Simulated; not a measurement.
Two states of YCuW2CF7

```xyz
12
Lattice="6.3724 0.1346 -0.1051 -2.2772 6.0987 -0.0918 -0.3961 -2.4710 4.8529" Properties=species:S:1:pos:R:3 pbc="T T T"
W    -1.4602    2.8147    1.7873
W     0.7442    1.2865    4.0942
Y     4.3394   -1.0203    3.2893
Cu    1.0015    0.1753    0.6664
F     3.8792    3.6579    2.9802
F     4.1138    2.2043    0.3111
F     0.4070    3.2248    2.9965
F     0.4716    2.4306    0.6113
F    -0.9752    0.8854    2.6421
F    -0.6209    4.6177    0.7639
C     2.0843    0.6674    2.8746
F     2.4604    5.1085    0.3366
```

Single point with PBE, with U_eff = 3.3 eV on Cu d (all-electron-ortho-atomic projectors). Cutoff 420 eV, PAW datasets, 3×4×4 (shifted by 0.5, 0.5, 0.5 steps) k mesh, fermi-dirac filling (width 0.0629 eV).

State A: W1 up, W2 up (collinear spin). State B: W1 up, W2 down (collinear spin).

Compare the two self-consistent states.

State A is lower by 2.8 meV an atom at zero smearing; in free energy at this smearing B lies +2.2 meV an atom from A. So small a gap isn't resolved on this mesh where a state is a metal.

```csv
state,free energy (meV/atom),largest moment in a small sphere (μB),net moment (μB/cell),gap on mesh (eV),pressure (GPa),largest force (eV/Å)
A,0.0,0.96,4.64,metal,4.6,7.99
B,2.2,0.93,1.79,metal,4.4,8.24
```

Origin: a cell with a point defect, so it need not be a known compound. Caveats: the k mesh is coarse if the cell is a metal; atoms or cell far from equilibrium.

Time and hardware: of two timed runs behind this (inputs of 12 atoms), the shorter needed 40 s of wall time and the longer 98 s, on 2 threads (processor not recorded). The program was a development build.
